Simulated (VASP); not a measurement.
# Cr (P6_3/mmc) in VASP: a series of runs, part 2 of 2

VASP 6.6.1. Earlier steps stand in the parts before.

## (4) Single point, BLYP

Input file INCAR:

```
SYSTEM = Cr
PREC = Accurate
ENCUT = 520
EDIFF = 1E-7
ISMEAR = -1
SIGMA = 0.1
LREAL = .False.
LASPH = .True.
NELM = 100
ALGO = Normal
ISIF = 2
LWAVE = .False.
LCHARG = .False.
GGA = B5
ALDAX = 1.0
AGGAX = 1.0
AGGAC = 1.0
ALDAC = 0.0
NBANDS = 32
```

Input file KPOINTS:

```
Automatic mesh
0
Gamma
  16 16 4
  0 0 0
```

Input file POSCAR:

```
Cr
1.0
    2.5204727940      0.0000000000      0.0000000000
   -1.2602363970      2.1827934692      0.0000000000
    0.0000000000      0.0000000000      8.9520916914
Cr
4
Direct
    0.0000000000      0.0000000000      1.0000000000
    1.0000000000      1.0000000000      0.5000000000
    0.3333333333      0.6666666667      0.2500000000
    0.6666666667      0.3333333333      0.7500000000
```

Potentials or basis: VASP PAW PBE potentials, release 64 (Cr_pv).

Started as:

```sh
cat potpaw_PBE.64/Cr_pv/POTCAR > POTCAR
mpirun -np 1 vasp_std > vasp.out
```

OUTCAR:

```text
SYSTEM = Cr
   PREC = Accurate
   ENCUT = 520
   EDIFF = 1E-7
   ISMEAR = -1
   LREAL = .False.
   LASPH = .True.
   NELM = 100
   ISIF = 2
   GGA = B5

 ion  position               nearest neighbor table
   1  0.000  0.000  0.000-   3 2.67   4 2.67   4 2.67   3 2.67   4 2.67   3 2.67
   2  0.000  0.000  0.500-   3 2.67   4 2.67   4 2.67   3 2.67   4 2.67   3 2.67
   3  0.333  0.667  0.250-   1 2.67   2 2.67   1 2.67   2 2.67   1 2.67   2 2.67
   4  0.667  0.333  0.750-   1 2.67   2 2.67   1 2.67   2 2.67   1 2.67   2 2.67

  LATTYP: Found a hexagonal cell.
 ALAT       =     2.5204727940
 C/A-ratio  =     3.5517509702

  Lattice vectors:

 A1 = (   2.5204727940,   0.0000000000,   0.0000000000)
 A2 = (  -1.2602363970,   2.1827934692,   0.0000000000)
 A3 = (   0.0000000000,   0.0000000000,   8.9520916914)

Analysis of symmetry for initial positions (statically):
=====================================================================
 Subroutine PRICEL returns:
 Original cell was already a primitive cell.

 Routine SETGRP: Setting up the symmetry group for a
 hexagonal supercell.

 Subroutine GETGRP returns: Found 24 space group operations
 (whereof 12 operations were pure point group operations)
 out of a pool of 24 trial point group operations.

The static configuration has the point symmetry D_3d.
 The point group associated with its full space group is D_6h.

Analysis of symmetry for dynamics (positions and initial velocities):
=====================================================================
 Subroutine PRICEL returns:
 Original cell was already a primitive cell.

 Routine SETGRP: Setting up the symmetry group for a
 hexagonal supercell.

 Subroutine GETGRP returns: Found 24 space group operations
 (whereof 12 operations were pure point group operations)
 out of a pool of 24 trial point group operations.

The dynamic configuration has the point symmetry D_3d.
 The point group associated with its full space group is D_6h.

 Subroutine INISYM returns: Found 24 space group operations
 (whereof 12 operations are pure point group operations),
 and found     1 'primitive' translations

----------------------------------------------------------------------------------------

                                     Primitive cell

  volume of cell :      49.2515

  direct lattice vectors                    reciprocal lattice vectors
     2.520472794  0.000000000  0.000000000     0.396750960  0.229064273  0.000000000
    -1.260236397  2.182793469  0.000000000     0.000000000  0.458128547  0.000000000
     0.000000000  0.000000000  8.952091691     0.000000000  0.000000000  0.111705737

  length of vectors
     2.520472794  2.520472794  8.952091691     0.458128547  0.458128547  0.111705737

  position of ions in fractional coordinates (direct lattice)
     0.000000000  0.000000000  0.000000000
     0.000000000  0.000000000  0.500000000
     0.333333333  0.666666667  0.250000000
     0.666666667  0.333333333  0.750000000

  ion indices of the primitive-cell ions
   primitive index   ion index
                 1           1
                 2           2
                 3           3
                 4           4

----------------------------------------------------------------------------------------

[... 25 lines left out ...]
            Coordinates               Weight
  0.000000  0.000000  0.000000      1.000000
  0.062500  0.000000  0.000000      6.000000
  0.125000  0.000000  0.000000      6.000000
  0.187500  0.000000  0.000000      6.000000
  0.250000  0.000000  0.000000      6.000000
  0.312500  0.000000  0.000000      6.000000
[... 16 lines left out ...]
  0.187500  0.187500  0.000000      6.000000
  0.250000  0.187500  0.000000     12.000000
 [... further k-points ...]
   k-points           NKPTS =     90   k-points in BZ     NKDIM =     90   number of bands    NBANDS=     32
   number of dos      NEDOS =    301   number of ions     NIONS =      4
   total plane-waves  NPLWV =  28000
   dimension x,y,z NGX =    20 NGY =   20 NGZ =   70
   dimension x,y,z NGXF=    40 NGYF=   40 NGZF=  140
   ions per type =               4
   NGX,Y,Z   is equivalent  to a cutoff of  13.19, 13.19, 13.00 a.u.
   NGXF,Y,Z  is equivalent  to a cutoff of  26.38, 26.38, 26.00 a.u.
 SYSTEM =  Cr
   PREC   = accura    normal or accurate (medium, high low for compatibility)
   ISTART =      0    job   : 0-new  1-cont  2-samecut
   ICHARG =      2    charge: 1-file 2-atom 10-const
   ISPIN  =      1    spin polarized calculation?
   LNONCOLLINEAR =      F non collinear calculations
   LSORBIT =      F    spin-orbit coupling
   LASPH  =      T    aspherical Exc in radial PAW
   ENCUT  =  520.0 eV  38.22 Ry    6.18 a.u.   4.69  4.69 16.64*2*pi/ulx,y,z
   NELM   =    100;   NELMIN=  2; NELMDL= -5     # of ELM steps
   EDIFF  = 0.1E-06   stopping-criterion for ELM
   LREAL  =      F    real-space projection
   EDIFFG = 0.1E-05   stopping-criterion for IOM
   NSW    =      0    number of steps for IOM
   IBRION =     -1    ionic relax: 0-MD 1-quasi-New 2-CG
   NFREE  =      0    steps in history (QN), initial steepest desc. (CG)
   ISIF   =      2    stress and relaxation
   ISYM   =      2    0-nonsym 1-usesym 2-fastsym
   POTIM  = 0.5000    time-step for ionic-motion
   TEBEG  =    0.0;   TEEND  =   0.0 temperature during run
   PSTRESS=    0.0 pullay stress
   NELECT =      48.0000    total number of electrons
   NUPDOWN=      -1.0000    fix difference up-down
   EMIN   =  10.00;   EMAX   =-10.00  energy-range for DOS
   EFERMI =   0.00;   METHOD = LEGACY
   ISMEAR =    -1;   SIGMA  =   0.10  broadening in eV -4-tet -1-fermi 0-gaus
   EFERMI_NEDOS =   21; number of points for ismear=-14 and -15
   IALGO  =     38    algorithm
   IMIX   =      4    mixing-type and parameters
     AMIX     =   0.40;   BMIX     =  1.00
     AMIX_MAG =   1.60;   BMIX_MAG =  1.00
  volume/ion in A,a.u.               =      12.31        83.09
  Fermi-wavevector in a.u.,A,eV,Ry     =   1.623113  3.067239 35.844507  2.634497
  Thomas-Fermi vector in A             =   2.716616
   LORBIT       =      0    0 simple, 1 ext, 2 COOP (PROOUT), +10 PAW based schemes
   GGA     = B5    functional components
   LHFCALC =     F    Hartree Fock is set to
   AEXX    =    0.0000 exact exchange contribution
   IVDW    =     0    specifies the selected vdW correction
   LEPSILON=     F    determine dielectric tensor
   LRPA    =     F    only Hartree local field effects (RPA)
 non-spin polarized calculation
  energy-cutoff  :      520.00
  volume of cell :       49.25
 maximum number of plane-waves:      1354
 NGX is ok and might be reduce to    20
   NGX =  9   NGY =  9   NGZ = 33

 number of electron      47.9999987 magnetization

 Free energy of the ion-electron system (eV)
  ---------------------------------------------------
  ext. energy  EPLUGINS =         0.00000000
  ---------------------------------------------------
  free energy    TOTEN  =       -31.94850653 eV

  energy without entropy =      -31.72537593  energy(sigma->0) =      -31.83694123

 E-fermi :  10.4105     XC(G=0): -12.7147

 val. band max:       10.4081107021   @ k =   0.1875   0.0625   0.0000
 cond. band min:      10.4145350090   @ k =   0.3125   0.2500   0.2500
 fundamental gap:      0.0064243069
 Fermi energy:        10.4105375279

 k-point     1 :       0.0000    0.0000    0.0000
  band No.  band energies     occupation
      1     -32.6897      2.00000
      2     -32.3918      2.00000
      3     -32.3836      2.00000
      4     -32.0761      2.00000
      5     -31.9385      2.00000
      6     -31.9385      2.00000
[... 829 lines left out ...]
     31      12.7084      0.00000
     32      12.7126      0.00000

 [... further k-points ...]

------------------------ aborting loop because EDIFF is reached ----------------------------------------

  FORCE on cell =-STRESS in cart. coord.  units (eV):
  Direction    XX          YY          ZZ          XY          YZ          ZX
  --------------------------------------------------------------------------------------
  -------------------------------------------------------------------------------------
  Total       -0.0471604     -0.0471604     -0.0401348      0.0000000     -0.0000000      0.0000000
  in kB       -1.5341536     -1.5341536     -1.3056067      0.0000000     -0.0000000      0.0000000
  external PRESSURE =      -1.4579713 kB  Pullay stress =       0.0000000 kB

 VOLUME and BASIS-vectors are now :
 -----------------------------------------------------------------------------
  energy-cutoff  :      520.00
  volume of cell :       49.25
      direct lattice vectors                 reciprocal lattice vectors
     2.520472794  0.000000000  0.000000000     0.396750960  0.229064273  0.000000000
    -1.260236397  2.182793469  0.000000000     0.000000000  0.458128547  0.000000000
     0.000000000  0.000000000  8.952091691     0.000000000  0.000000000  0.111705737

 POSITION                                       TOTAL-FORCE (eV/Angst)
 -----------------------------------------------------------------------------------
      0.00000      0.00000      0.00000         0.000000     -0.000000      0.000000
      0.00000      0.00000      4.47605         0.000000     -0.000000      0.000000
     -0.00000      1.45520      2.23802         0.000000     -0.000000     -0.000000
      1.26024      0.72760      6.71407        -0.000000      0.000000      0.000000
 -----------------------------------------------------------------------------------
    total drift:                                0.000000     -0.000000      0.000000

  FREE ENERGIE OF THE ION-ELECTRON SYSTEM (eV)
  ---------------------------------------------------
  free  energy   TOTEN  =       -31.9485065283 eV

  energy  without entropy=      -31.7253759347  energy(sigma->0) =      -31.83694123
```

OSZICAR:

```text
N       E                     dE             d eps       ncg     rms          rms(c)
DAV:   1     0.599296850538E+03    0.59930E+03   -0.26845E+04  5776   0.185E+03
DAV:   2    -0.599593255567E+01   -0.60529E+03   -0.58545E+03  5800   0.558E+02
DAV:   3    -0.365793398244E+02   -0.30583E+02   -0.28620E+02  7424   0.140E+02
DAV:   4    -0.373463782145E+02   -0.76704E+00   -0.75164E+00  6592   0.216E+01
DAV:   5    -0.373726981395E+02   -0.26320E-01   -0.26308E-01  7832   0.356E+00    0.218E+01
DAV:   6    -0.320453904507E+02    0.53273E+01   -0.36579E+01  6224   0.499E+01    0.327E+00
DAV:   7    -0.319778612565E+02    0.67529E-01   -0.63317E-01  6656   0.726E+00    0.179E+00
DAV:   8    -0.320827518990E+02   -0.10489E+00   -0.46711E-01  7872   0.922E+00    0.437E+00
DAV:   9    -0.319488237316E+02    0.13393E+00   -0.39386E-01  7856   0.635E+00    0.310E-01
DAV:  10    -0.319483865691E+02    0.43716E-03   -0.13402E-02  6816   0.101E+00    0.122E-01
DAV:  11    -0.319485457177E+02   -0.15915E-03   -0.62643E-04  8088   0.209E-01    0.465E-02
DAV:  12    -0.319485137256E+02    0.31992E-04   -0.88234E-05  7896   0.124E-01    0.201E-02
DAV:  13    -0.319485052174E+02    0.85083E-05   -0.12502E-05  7640   0.479E-02    0.469E-03
DAV:  14    -0.319485062439E+02   -0.10266E-05   -0.94819E-07  7952   0.119E-02    0.131E-03
DAV:  15    -0.319485065621E+02   -0.31820E-06   -0.88633E-08  3120   0.252E-03    0.377E-04
DAV:  16    -0.319485065283E+02    0.33797E-07   -0.26484E-08  2984   0.165E-03
   1 F= -.31948507E+02 E0= -.31836941E+02  d E =-.223131E+00
```

stdout:

```text
POSCAR found type information on POSCAR Cr
 POSCAR found :  1 types and       4 ions
 scaLAPACK will be used
 -----------------------------------------------------------------------------
|                                                                             |
|                                                                             |
|     You enforced a specific xc type in the INCAR file but a different       |
|     I HOPE YOU KNOW WHAT YOU ARE DOING!                                     |
|                                                                             |
 -----------------------------------------------------------------------------

 LDA part: xc-table for (Slater(with rela. corr.)+VWN5), standard interpolation
 POSCAR, INCAR and KPOINTS ok, starting setup
 FFT: planning ... GRIDC
 FFT: planning ... GRID_SOFT
 FFT: planning ... GRID
 WAVECAR not read
 entering main loop
```

It took 2.2 min on 1 thread of Intel Xeon Platinum 8488C (Sapphire Rapids), shared host; peak memory 0.24 GiB.

Results:

```yaml
Free_energy: -31.9485 eV
Pressure: -0.1 GPa
Band_gap_on_the_k_mesh: none (metal or under the smearing width)
```

Caveat: the PAW data sets were made with another functional, which shifts forces and pressure a little; the run has no spin polarisation. Spin polarisation is off, so any magnetic state and its effect on volume and gap are missing.

## (5) The runs side by side

```tsv
cell	k mesh	gap on the mesh (eV)	pressure (GPa)
P6_3/mmc, 12.31 Å³/atom	19 × 19 × 5	none	-0.1
P6_3/mmc, 11.33 Å³/atom	16 × 16 × 4	none	21.2
P6_3/mmc, 12.31 Å³/atom	16 × 16 × 4	none	-0.1
```

Alike in all rows: task single point; level BLYP; potentials or basis VASP PAW PBE potentials, release 64 (Cr_pv); no spin polarisation; cutoff (eV) 520; smearing fermi-dirac 0.1 eV.

Every run on the cell as given and a fine mesh finds a metal.

Caveats: the run has no spin polarisation; the PAW data sets were made with another functional, which shifts forces and pressure a little (some runs); so large a pressure means that the cell lies far from this level's equilibrium, or that cutoff or potentials fall short (some runs); the potentials were made for another functional, which shifts forces and pressure (some runs).

Absolute energies hang on the potentials; compare differences alone.
